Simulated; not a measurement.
# A sheet of WSe₂ under strain

A free-standing layer, 3 atoms in a cell of 3.243 × 3.243 Å at 120° (1T type), 3.48 Å between its outer nuclei, built from a prototype, its stability not tested in these runs. The program: PBE+D3(BJ), PAW, 420 eV, 12×12×1 mesh. It is strained by x per cent equally along both axes, atoms relaxed; y is the tensile stress along x per length. The small cell can't ripple, as a free sheet would under compression.

```tsv
x (%)	y (N/m)	vacuum level over E_F (eV)
-4.0	-6.14	4.31
-2.0	-2.65	4.33
0.0	0.01	4.33
2.0	1.82	4.32
4.0	2.80	4.35
7.0	?	?
```

Task: Fit y = c1 x + c2 x² to the other rows, give the stiffness, and predict the missing row.

Result: Least squares on the rows shown. y = 1.118 x − 0.1043 x². The stiffness C11 + C12 is 100 c1 = 112 N/m. At x = 7.0 the fit asked for gives 2.72 N/m. The run gave 4.30 N/m, so the fit is 1.58 N/m too low, 15 % of the span of the series, against an rms of 0.005 N/m on the fitted rows. The row lies outside the fitted range. With a term in x³ added, a fit to the same known rows predicts 2.71 N/m, no real gain. The parabola turns at x = 5.4, between the two outer rows, which can neither show nor exclude a turn there.

In the withheld run the vacuum level lies 4.43 eV over E_F. Spin–orbit coupling is left out, which can shift energies with elements as heavy as these.

Wall time of the runs with 3 atoms in the input, where recorded: PBE+D3(BJ) relaxation (5 runs), 40 to 55 s each on one thread of Arm Neoverse V1; PBE+D3(BJ) cell relaxation, 2.3 min on one thread of Intel Xeon at 2.5 GHz (Skylake/Cascade Lake). This isn't a like-for-like benchmark. The hosts were shared, so the times are rough. The program was a development build.
